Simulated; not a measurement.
Level of theory: DFT PBE, scalar-relativistic, plane waves, PAW. All cells share a 420 eV cutoff and Γ-centred k meshes spaced at most about 0.3 Å⁻¹ (2π included). No spin polarisation.

All energies are static (0 K, no zero-point motion).

Two relaxed structures of Be2SeO4:

A.

```
Be Se O
1.0
     4.95309   -1.48655    0.00000
     4.95309    1.48655    0.00000
    -1.00161    0.00000    4.61822
Be Se O
2 1 4
Direct
  0.32830 0.32830 0.43122
  0.67170 0.67170 0.56878
  0.00000 0.00000 0.00000
  0.15318 0.15318 0.39286
  0.84681 0.84681 0.60714
  0.39926 0.39926 0.15883
  0.60074 0.60074 0.84117
```

B.

```
Be Se O
1.0
     2.97202    0.00000    0.00000
    -0.25686    4.42417    0.00000
    -1.17595   -0.80609    6.51377
Be Se O
2 1 4
Direct
  0.29502 0.60912 0.65941
  0.64823 0.48620 0.32171
  0.14675 0.91566 0.07520
  0.12046 0.60759 0.22416
  0.75563 0.56709 0.56461
  0.43021 0.70147 0.89970
  0.60369 0.11288 0.25522
```

**Question.** Which would you expect to be lower, and how large is the difference?

**Answer.** B is lower, by 90 meV/atom. A has space group C2/m (No. 12), 9.7 Å³/atom and a gap of 1.92 eV on its mesh; B has space group P1 (No. 1), 12.2 Å³/atom and a gap of 3.50 eV. Counting O atoms around Be and Se (those within 1.25 times the shortest such distance or 1.15 times the sum of covalent radii, 1.27 where that leaves under three; a slash parts the counts of unlike sites), A has Be 4, Se 6 and B has Be 3/4, Se 3. The lower one is the more open, so pressure narrows the difference. Origin: A, invented; B, invented, then shaken at random and relaxed again.

Kohn–Sham gaps at this level usually fall short of measured ones. Cells relaxed within their symmetry can be saddle points.
